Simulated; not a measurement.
LaH$_{2}$ single point

Input file of the program:

```yaml
crystal:
  lattice:
    - [0.0, 2.6969, 2.6969]
    - [2.6969, 0.0, 2.6969]
    - [2.6969, 2.6969, 0.0]
  atoms:
    - { symbol: La, position: [0.0, 0.0, 0.0] }
    - { symbol: H, position: [0.25, 0.25, 0.25] }
    - { symbol: H, position: [0.75, 0.75, 0.75] }
  symmetry: { tolerance: 0.0003 }
kpoints:
  mp_grid: { grid: [11, 11, 11], shift: [0, 0, 0] }
  band_path:
    path:
      - [0.375, 0.375, 0.75]
      - [0.0, 0.0, 0.0]
      - [0.5, 0.5, 0.5]
      - [0.5, 0.25, 0.75]
      - [0.5, 0.0, 0.5]
    npoints: 13
magnetization:
  spin_polarized: false
scf:
  occupations: { method: fermi_dirac, width: 0.0146 }
  lower_state_search: "off"
  max_iter: 200
hamiltonian:
  pseudopotentials: { kind: paw }
  xc: pbe
basis:
  ecutwfc: 420
  fft_grid_basis: typed
output:
  forces: true
  stress: true
  eigenvalues: true
  bader: true
  populations: true
  elf: true
  write_potential: true
  volumetric_format: npy
  dos:
    e_range: [-12, 8]
    de: 0.05
    projected: { site_lists: { H: [H], La: [La] } }
checkpoint:
  read: saved_state
```

The saved state is an earlier solution for the same cell, perhaps on another mesh. 

Output (shortened):

```
La: projections on atomic orbitals take those of the free atom [Kr 4d10] 4f0 5s2 5p6 5d1 6s2, of charge +0.00 (hamiltonian.pseudopotentials.projection_atoms); the dataset's partial waves leave at most 1.9e-5 of an orbital's norm unspanned inside its sphere
Pseudopotentials: kind: paw
Pseudopotential: La, paw, valence charge 11, recommended cutoff 420 eV (normal), La.paw
Pseudopotential: H, paw, valence charge 1, recommended cutoff 420 eV (normal), H.paw
Functional definition: PBE
  exchange = pbe_x(kappa = kappa, mu = beta*pi^2/3)
  correlation = pbe_c(beta = beta)
Crystal: 3 atoms, lattice volume = 39.231 Å³
Basis set: ecut = 420 eV, 749 PW (Γ), exchange–correlation on 54×54×54 points (8 copies of the dense FFT grid, shifted against one another)
Bands: 11, of which v1, the nominal top of the filled ones, is band 7 counted from 1 (6 counted from 0)
Symmetry: 48 space group operations
Space group: Fm-3m (ITA 225), of the structure as read, at distance tolerance 1.0e-3 Å
k-points: 56 of 1331
Initial density: read from a saved state, or passed on in memory by an earlier SCF of this step, an earlier step, the calling program or the single point that the run made first
Functional: x = pbe(κ = 0.804, μ = 0.2195), c = pbe(β = 0.0667)
SCF iter   1: F=—  Δρ=2.68e-4  dr2=4.03e-6
SCF iter   2: F=—  Δρ=1.32e-4  dr2=7.61e-7
SCF iter   3: F=-6283.5257 eV  Δρ=2.17e-5  dr2=4.23e-8
Free energy (F): -6283.5257 eV
Harris-Foulkes:  -6283.5257 eV  (|F-HF|=2.25e-7)
Internal energy: -6283.5247 eV  (E = F + TS)
E sigma→0 (E₀):  -6283.5252 eV
Entropy (-TS):   -0.0010 eV (-0.341 meV/atom)
Fermi energy:    10.7708 eV
--- Per-component energies (eV) ---
  E_band       = -38.2739
  E_kinetic    = 223.9324
  E_local      = -330.1217  (includes V_loc(G=0)·N_el)
  E_nonlocal   = 98.3328
  E_hartree    = 104.1173
  E_xc         = -159.4981
  E_vxc        = -173.6830  (∫ρ·V_xc dr)
  E_paw        = -5417.5126  (= ΣΔE_a)
  E_vpaw       = -64.9643  (= ΣTr[D̂ρ^β])
  E_aug_tail   = -0.0025  (compensation charges beyond the density's cutoff)
  E_ewald      = -802.7722
  E_smearing   = -0.0010  (= −TS)
--- Forces (eV/Å), atoms counted from 1 ---
  atom   1  La     0.0000     0.0000     0.0000
  atom   2  H      0.0000     0.0000     0.0000
  atom   3  H      0.0000     0.0000     0.0000
--- Stress (GPa, compression-positive) ---
       11.7556       0.0000       0.0000
        0.0000      11.7556       0.0000
        0.0000       0.0000      11.7556
  P = ⅓ Tr σ = 11.7556 GPa (117.556 kbar)
--- Löwdin populations: 3 sites ---
  site symbol       q [e]
     0     La     10.7040
     1      H      1.1373
     2      H      1.1373
  spilling = 0.0016 (of n_electrons = 13.0000)
```

Origin: a known structure type with other elements, at an estimated volume, so it need not be a known compound. Caveats: f levels without a U or exact exchange are poorly placed.

Cost: the run behind this (3 atoms in its input, 3 SCF iterations) took 12 s of wall time on one thread (processor not recorded). The program was a development build.
